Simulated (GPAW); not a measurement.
CeS:

```
CELL_PARAMETERS angstrom
0.00000 2.88300 2.88300
2.88300 0.00000 2.88300
2.88300 2.88300 0.00000
ATOMIC_POSITIONS crystal
Ce 0.50000 0.50000 0.50000
S 0.00000 0.00000 0.00000
```

The cell comes from a database or a generator and needn't be the stable form of this composition.

Base run:

| Quantity | Value |
| --- | --- |
| Program | GPAW 26.7.0 |
| Functional | PBE |
| Potentials or basis | GPAW PAW data sets (gpaw-data 1.2.1) |
| Cutoff | 600 eV |
| Basis | pw |
| k mesh | 6 × 6 × 6 |
| Occupations | gaussian, width 0.05 eV |
| Spin | no spin polarisation |
| Hubbard terms | Ce f U = 8 eV |

Its results: band gap on the k mesh none (metal or under the smearing width); pressure -7.5 GPa.

Question: The run is repeated on the same cell with these changes: spin from no spin polarisation to collinear spin, ferromagnetic start; start of the occupation matrix from atoms to random. What comes out?

Answer: Band gap on the k mesh none (metal or under the smearing width); pressure 3.5 GPa; net moment 1.02 μB per cell; site moments Ce +0.97; S -0.01 μB.

Caveats: the cutoff is short for stress and forces, so pressures can be off by a GPa or more; one-centre terms of the f shell are cut off; U without spin polarisation on a metal has little footing (some runs); the occupation matrix was held by a function in the script for the first cycles and then freed (some runs); the end state hangs on it (some runs); the magnetic or orbital state may not be the lowest (some runs); spin-orbit coupling is left out, which moves the levels of the heavy elements (some runs).

Time and hardware: of two timed runs behind this (inputs of 2 atoms), the shorter took 24 s of wall time and the longer 14 min, on one thread of AMD EPYC 7R43 (Zen 3) or Intel Xeon Platinum 8488C (Sapphire Rapids). The hosts were shared, so the times are rough.
